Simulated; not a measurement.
The elements of this relaxed trial crystal are hidden behind letters.

```
lattice vectors (Å)
   2.9602    0.0000    0.0000
   0.0000    2.9602    0.0000
   0.0000    0.0000    3.4201
fractional positions
X 0.0000 0.0000 0.0000
Z 0.5000 0.5000 0.5000
```

All numbers below come from an electronic-structure code, DFT PBE, scalar-relativistic, plane waves, PAW. The final run on the 2-atom cell used 420 eV, a Γ-centred 18×18×16 mesh, 0.10 eV smearing and no spin polarisation.

```
Space group                                 : P4/mmm (No. 123)
Conventional cell                           : a = 2.960 Å, c = 3.420 Å
Volume per atom                             : 14.98 Å³
Density                                     : 8.35 g/cm³
Energy over the elements                    : −0.74 eV/atom
Gap on the 18×18×16 mesh of the 2-atom cell : 0 eV (a metal)
```

Energies are uncorrected and count from the elements' standard states at the same level.

Q: X is a d-block element of period 4 and Z is a d-block element of period 5. Which elements are they?

A: X = Ti, Z = Rh, so the formula is TiRh, here in the tetragonally distorted caesium chloride type. Density times volume gives a mean mass of 8.35 × 14.98/1.6605 = 75.3 u per atom, and this set has 75.4 u. Ti is surrounded by 8 Rh at 2.70 Å, 4 Ti at 2.96 Å and 2 Ti at 3.42 Å; around Rh lie 8 Ti at 2.70 Å, 4 Rh at 2.96 Å and 2 Rh at 3.42 Å. Other sets within the hints have nearly the same mass, so mass alone doesn't settle it; this one was computed.

A structure relaxed within its symmetry needn't be a true minimum.

Wall times with 2 atoms in the input, where recorded: PBE single point (2 runs), 3 to 11 s each; PBE cell relaxation (3 runs), 11 s to 2.1 min each. They ran on one thread of Intel Xeon at 2.5 GHz (Skylake/Cascade Lake). Launch command: `dft run input.yaml --threads 1 --pin off --max-ram 2560MiB --backend cpu --events-out ev --progress --plain --runs-dir out`. Each time covers all that its run computed. The hosts were shared, and the program was a development build.
